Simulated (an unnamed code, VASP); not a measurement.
**One calculation of K2HBr6, two programs**

File INCAR:

```
SYSTEM = K2HBr6
ALGO     = Normal         ! electronic algorithm
EDIFF    = 1E-6           ! SCF threshold, eV
ENCUT    = 520            ! plane-wave cutoff, eV
GGA      = PE             ! functional
ISIF     = 2              ! what is computed and relaxed
ISMEAR   = -1             ! smearing method
LASPH    = .TRUE.         ! aspherical terms in the spheres
LCHARG   = .FALSE.        ! write CHGCAR
LREAL    = .FALSE.        ! projectors in reciprocal space
LWAVE    = .FALSE.        ! write WAVECAR
NBANDS   = 40             ! bands
NELM     = 80             ! most SCF steps
PREC     = Accurate       ! precision mode
SIGMA    = 0.0392         ! smearing width, eV
```

Contents of KPOINTS:

```
k-points
0
G
  6 6 6
  0 0 0
```

Contents of POSCAR:

```
K2HBr6
1.0
    0.0000000000      5.1780110000      5.1780110000
    5.1780110000      0.0000000000      5.1780110000
    5.1780110000      5.1780110000      0.0000000000
K Br H
2 6 1
Direct
    0.2500000000      0.2500000000      0.2500000000
    0.7500000000      0.7500000000      0.7500000000
    0.7597900000      0.2402100000      0.2402100000
    0.2402100000      0.7597900000      0.2402100000
    0.2402100000      0.7597900000      0.7597900000
    0.7597900000      0.2402100000      0.7597900000
    0.2402100000      0.2402100000      0.7597900000
    0.7597900000      0.7597900000      0.2402100000
    0.0000000000      0.0000000000      0.0000000000
```

Input for the unnamed code:

```yaml
crystal:
  lattice:
    - [0.0, 5.178011, 5.178011]
    - [5.178011, 0.0, 5.178011]
    - [5.178011, 5.178011, 0.0]
  atoms:
    - { symbol: K, position: [0.25, 0.25, 0.25] }
    - { symbol: K, position: [0.75, 0.75, 0.75] }
    - { symbol: Br, position: [0.75979, 0.24021, 0.24021] }
    - { symbol: Br, position: [0.24021, 0.75979, 0.24021] }
    - { symbol: Br, position: [0.24021, 0.75979, 0.75979] }
    - { symbol: Br, position: [0.75979, 0.24021, 0.75979] }
    - { symbol: Br, position: [0.24021, 0.24021, 0.75979] }
    - { symbol: Br, position: [0.75979, 0.75979, 0.24021] }
    - { symbol: H, position: [0.0, 0.0, 0.0] }
  symmetry: { tolerance: 0.0003 }
kpoints:
  mp_grid: { grid: [6, 6, 6], shift: [0, 0, 0] }
  band_path:
    path:
      - [0.0, 0.0, 0.0]
      - [0.5, 0.0, 0.5]
      - [0.625, 0.25, 0.625]
      - [0.375, 0.375, 0.75]
      - [0.0, 0.0, 0.0]
      - [0.5, 0.5, 0.5]
      - [0.5, 0.25, 0.75]
      - [0.5, 0.0, 0.5]
    npoints: 8
magnetization:
  spin_polarized: false
scf:
  occupations: { method: fermi_dirac, width: 0.0392 }
  lower_state_search: "off"
  max_iter: 200
hamiltonian:
  pseudopotentials: { kind: paw }
  xc: pbe
basis:
  ecutwfc: 420
  fft_grid_basis: typed
output:
  forces: true
  stress: true
  eigenvalues: true
  bader: true
  populations: true
  elf: true
  write_potential: true
  volumetric_format: npy
  dos:
    e_range: [-12, 8]
    de: 0.05
    projected: { site_lists: { Br: [Br], H: [H], K: [K] } }
checkpoint:
  read: saved_state
```

The cell was built by a generator and needn't be a form met in nature.

Alike in both runs: task single point; functional PBE; k mesh 6 × 6 × 6; occupations fermi-dirac, width 0.0392 eV; no spin polarisation.

```csv
,VASP,unnamed code
version,VASP 6.6.1,unnamed code
potentials or method,"VASP PAW PBE potentials, release 64 (K_sv, Br, H)",PAW plane waves
plane-wave cutoff (eV),520,420
valence electrons in the cell,61,61
```

|  | VASP | unnamed code | unnamed code less VASP |
| --- | --- | --- | --- |
| pressure (GPa) | -1.2 | -1.2 | 0.00 |
| rms of the force components (eV/Å) | 0.004 | 0.004 | +0.0001 |

Atom by atom the forces differ by 0.000 eV/Å (rms over components).

Caveats: an odd number of electrons without spin polarisation forces a metal; a magnetic or distorted state may lie lower.
